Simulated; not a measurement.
Below is a relaxed structure of Zn5CdSe6. The cell was found from a structure generator's guess, not taken from experiment.

These are results of an electronic-structure code, DFT PBE, scalar-relativistic, plane waves, PAW, not measurements. Cutoff 420 eV, Γ-centred mesh, Gaussian smearing, no spin polarisation.

```yaml
crystal:
  lattice:
    - [7.10577, 0.00000, 0.00000]
    - [-3.55289, 6.15378, 0.00000]
    - [0.00000, 0.00000, 6.72624]
  atoms:
    - { symbol: Zn, position: [0.66667, 0.33333, 0.00565] }
    - { symbol: Zn, position: [0.33333, 0.66667, 0.00565] }
    - { symbol: Zn, position: [0.33891, 0.00000, 0.50466] }
    - { symbol: Zn, position: [0.00000, 0.33891, 0.50466] }
    - { symbol: Zn, position: [0.66109, 0.66109, 0.50466] }
    - { symbol: Cd, position: [0.00000, 0.00000, 0.00636] }
    - { symbol: Se, position: [0.00000, 0.00000, 0.40327] }
    - { symbol: Se, position: [0.66667, 0.33333, 0.37631] }
    - { symbol: Se, position: [0.33333, 0.66667, 0.37631] }
    - { symbol: Se, position: [0.35267, 0.00000, 0.87416] }
    - { symbol: Se, position: [0.00000, 0.35267, 0.87416] }
    - { symbol: Se, position: [0.64733, 0.64733, 0.87416] }
```

The zero of energy is the elements' standard structures at the same level; no fitted shifts are applied.

Problem. What space group does it have?

Solution. P31m (No. 157), with Zn and Cd ordered on wurtzite sites. Conventional cell: a = 7.106 Å, c = 6.726 Å. Around Zn on a site of symmetry 3 lie 4 Se at 2.47–2.49 Å; around Zn on a site of symmetry m lie 4 Se at 2.49–2.50 Å; Cd is surrounded by 4 Se at 2.66–2.67 Å; around Se on a site of symmetry 3m lie 3 Zn at 2.50 Å and 1 Cd at 2.67 Å; 2 more sites not described.

Problem. How far does it lie from the elements in energy?

Solution. −0.691 eV/atom. A negative formation energy is needed for stability but isn't enough: competing phases decide.

Problem. Is it a metal?

Solution. No, the gap on the 6×6×4 mesh is 1.02 eV.

The last run used a 6×6×4 mesh (in the run's order of axes) for its 12-atom cell and Gaussian smearing of 0.02 eV. Kohn–Sham gaps at this level usually fall short of measured ones. The reference form of Se is held partly by dispersion forces, which this level lacks. A later test with randomly moved atoms came back to the same energy, though modes that don't fit the test's cell weren't probed.

Wall times with 12 atoms in the input, where recorded: PBE single point, 3.7 s; PBE cell relaxation (2 runs), 22 to 32 s each. They ran on 4 threads of Intel Xeon 6975P-C (Granite Rapids). Launch command: `dft run input.yaml --threads 4 --pin off --max-ram 8192MiB --backend cpu --events-out ev --progress --plain --runs-dir out`. The times give a sense of scale, and aren't a controlled comparison. The hosts were shared, and the program was a development build.
